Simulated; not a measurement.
## Co, dhcp: geometry optimisation

These are results of an electronic-structure code, DFT, RPBE, plane waves (420 eV) with PAW, scalar-relativistic, not measurements. (PAW data from PBE, frozen cores regenerated.)

k-point mesh 14×14×4, Fermi-Dirac smearing 0.1 eV, no spin polarisation. Cell and atoms relax.

Starting structure:

```yaml
crystal:
  lattice:
    - [2.5018845205, 0.0, 0.0]
    - [-1.2509422603, 2.1666955521, 0.0]
    - [0.0, 0.0, 8.1711548441]
  atoms:
    - { symbol: Co, position: [0.0, 0.0, 0.0] }
    - { symbol: Co, position: [0.0, 0.0, 0.5] }
    - { symbol: Co, position: [0.3333333333, 0.6666666667, 0.25] }
    - { symbol: Co, position: [0.6666666667, 0.3333333333, 0.75] }
hamiltonian:
  xc: rpbe
  pseudopotentials:
    kind: paw
    paw:
      Co: "pseudopotentials/Co.paw"
basis:
  ecutwfc: 420
  fft_grid_basis: typed
kpoints:
  mp_grid: { grid: [14, 14, 4], shift: [0, 0, 0] }
magnetization:
  spin_polarized: false
scf:
  occupations: { method: fermi_dirac, width: 0.1 }
relax:
  max_steps: 60
  f_tol: 0.01
  cell: {}
```

The pressure at the start is -9.1 GPa. By how much does the volume change?

From 11.07 to 10.60 Å³ per atom, -4.3 %. The final cell has a = 2.469 Å, c = 8.035 Å (c/a = 3.255).

How much energy does the relaxation gain?

14.0 meV per atom.

Spin polarisation is off here; a magnetic state may lie lower.

The RPBE relaxation behind this (4 atoms in its input) took 7 s (wall time) on 2 threads of Intel Xeon 6975P-C (Granite Rapids). The host was shared, so the time is rough. The program was a development build.
